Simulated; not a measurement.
BeI₂, CdCl2 type, relaxed with r2SCAN+rVV10. Space group R-3m (No. 166), trigonal; a = 3.834 Å, c = 20.027 Å in the conventional setting, 28.33 Å³ an atom. Around Be lie 6 I at 2.68 Å; around I lie 3 Be at 2.68 Å.

The axes x, y and z are those of this cell:
```
CELL_PARAMETERS angstrom
1.91696 1.10676 6.67558
-1.91696 1.10676 6.67558
0.00000 -2.21352 6.67558
ATOMIC_POSITIONS crystal
Be 0.00000 0.00000 0.00000
I 0.25770 0.25770 0.25770
I 0.74230 0.74230 0.74230
```

Unstrained: PBE gives an indirect gap of 2.138 eV, from k = (1/4, 3/8, 3/8) to F; the least direct gap is 2.588 eV at F. With r2SCAN the valence top lies at k = (-0.367, -0.367, -0.237) and the conduction bottom at F, 2.514 eV higher; the smallest vertical gap, at F, is 2.980 eV. HSE06 gives an indirect gap of 2.927 eV, from k = (-0.367, -0.367, -0.237) to F; the least direct gap is 3.413 eV at F. Meshes: PBE 8×8×8, r2SCAN 8×8×8, HSE06 6×6×6. Strains are changes of length per length. After each strain the atoms were relaxed again with r2SCAN+rVV10 within the symmetry that the strain leaves, so tilts or polar shifts that break it weren't tested; points keep the names that they have in the unstrained zone. Spin-unpolarised throughout. Whether this structure exists isn't addressed.

**Question.** Apply uniaxial -4.63 % along x, other directions held. How far does the gap move, against the unstrained cell?

**Answer.** r2SCAN: the gap goes from 2.514 to 2.153 eV (-0.361 eV); the edges go from (-0.367, -0.367, -0.237) → F to (-0.388, -0.388, -0.258) → F.

No spin-orbit coupling is included; it can move band edges with weight on the heavy atoms by tenths of an eV.

Where an edge lies off the special points, it is a point of the mesh or the k point where a search put PBE's edge or least direct gap, reused for the other functionals, whose own edges may lie a little apart.

Coordinates of k points refer to the reciprocal vectors of the primitive cell of the runs.

Timing: 7 timed runs behind this (inputs of 3 atoms) needed 6.9 s to 5.2 min of wall time each (median 26 s), on 2 to 4 threads of Arm Neoverse V1 (where recorded). Among them: PBE band structure, 6.9 s on 2 threads; r2SCAN single point (2 runs), 11 to 19 s each on 2 to 4 threads; r2SCAN+rVV10 relaxation, 78 s on 2 threads; HSE06 single point, 5.2 min on 2 threads. The times give a sense of scale, and aren't a controlled comparison. Some hosts were shared, and the program was a development build.
